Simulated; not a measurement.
The calculation used DFT PBE, scalar-relativistic, plane waves, PAW. All cells share a 420 eV cutoff and Γ-centred k meshes spaced at most about 0.3 Å⁻¹ (about 0.25 or finer for metals, 2π included). No spin polarisation.

These are static total energies at zero pressure.

Two forms of TaIn₄ were relaxed alike.

A.

```cif
data_structure
_symmetry_space_group_name_H-M 'P4/mmm'
_symmetry_Int_Tables_number 123
_cell_length_a 7.7649
_cell_length_b 7.7649
_cell_length_c 3.1028
_cell_angle_alpha 90.000
_cell_angle_beta 90.000
_cell_angle_gamma 90.000
_cell_volume 187.08
loop_
_atom_site_label
_atom_site_type_symbol
_atom_site_symmetry_multiplicity
_atom_site_Wyckoff_symbol
_atom_site_fract_x
_atom_site_fract_y
_atom_site_fract_z
_atom_site_occupancy
Ta1 Ta 1 b 0.00000 0.00000 0.50000 1
In1 In 4 l 0.68365 0.00000 0.00000 1
```

B.

```cif
data_structure
_symmetry_space_group_name_H-M 'P4/nmm:1'
_symmetry_Int_Tables_number 129
_cell_length_a 3.5449
_cell_length_b 3.5449
_cell_length_c 19.9570
_cell_angle_alpha 90.000
_cell_angle_beta 90.000
_cell_angle_gamma 90.000
_cell_volume 250.79
loop_
_atom_site_label
_atom_site_type_symbol
_atom_site_symmetry_multiplicity
_atom_site_Wyckoff_symbol
_atom_site_fract_x
_atom_site_fract_y
_atom_site_fract_z
_atom_site_occupancy
Ta1 Ta 2 c 0.00000 0.50000 0.96791 1
In1 In 2 c 0.00000 0.50000 0.55516 1
In2 In 2 c 0.00000 0.50000 0.11763 1
In3 In 2 c 0.00000 0.50000 0.78271 1
In4 In 2 c 0.50000 0.00000 0.66998 1
```

Question: Which would you expect to be lower, and how large is the difference?

Answer: B is lower, by 176 meV/atom. A has space group P4/mmm (No. 123), 37.4 Å³/atom and no gap on its mesh; B has space group P4/nmm (No. 129), 25.1 Å³/atom and no gap. Counting all near atoms (those within 1.25 times the shortest distance at each site; a plus sign parts nearer from farther groups; a slash parts the counts of unlike sites), A has Ta 10, In 5+2 and B has Ta 9, In 12/13/9+4. The denser one is the lower, and pressure would at first widen the difference. Even the lower one lies +0.10 eV/atom against the reference forms of the elements (uncorrected), so neither is stable at this level. In A, Ta has 8 In at 2.91 Å and 2 Ta at 3.10 Å; around In lie 1 In at 2.85 Å, 2 Ta at 2.91 Å, 2 In at 3.10 Å and 2 In at 3.47 Å. In B, Ta is surrounded by 4 Ta at 2.81 Å, 5 In at 2.99–3.03 Å, 4 Ta at 3.54 Å and 1 In at 3.70 Å; In on its first site is surrounded by 12 In at 3.34–3.54 Å; around In on its second site lie 5 Ta at 2.99–3.03 Å, 4 In at 3.20 Å and 4 In at 3.54 Å; 2 more sites not described. Both come from invented guesses.

These runs have no spin–orbit coupling, which can matter for Ta. Cells relaxed within their symmetry can be saddle points.
